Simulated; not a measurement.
Cu Kα1 powder pattern (kinematic, no thermal factors).
2θ (°) (relative intensity): 12.14 (22), 24.42 (3), 36.99 (35), 37.63 (100), 39.68 (9), 45.37 (4), 50.04 (1), 53.79 (70), 64.26 (4), 67.91 (17), 69.29 (2), 73.35 (1), 78.75 (4), 79.93 (22), 80.33 (11), 81.62 (1), 88.95 (2)

The pattern is computed from a structure relaxed with DFT PBE, scalar-relativistic, plane waves, PAW. No spin polarisation. Its elements are Ru, W.

**Question.** Give the structure.

**Answer.** Ru2W.
Space group P6/mmm (No. 191). a = 2.758 Å, b = 2.758 Å, c = 7.286 Å, α = 90.00°, β = 90.00°, γ = 120.00°
| atom | site | symmetry | x | y | z |
| --- | --- | --- | --- | --- | --- |
| Ru | 2e | 6mm | 0.0000 | 0.0000 | 0.6727 |
| W | 1a | 6/mmm | 0.0000 | 0.0000 | 0.0000 |

A pattern alone doesn't exclude other cells with like lines; this is the one computed.

Another cell of Ru2W relaxed alike, in P6/mmm, lies 0.72 eV/atom lower, so this cell isn't the stable form at this level.

The cell was found from a structure generator's guess, not taken from experiment.

Wall times with 3 atoms in the input, where recorded: PBE single point, 45 s; PBE cell relaxation (2 runs), 64 to 65 s each. They ran on one thread of Arm Neoverse V1. This isn't a like-for-like benchmark. The hosts were shared, so the times are rough. The program was a development build.
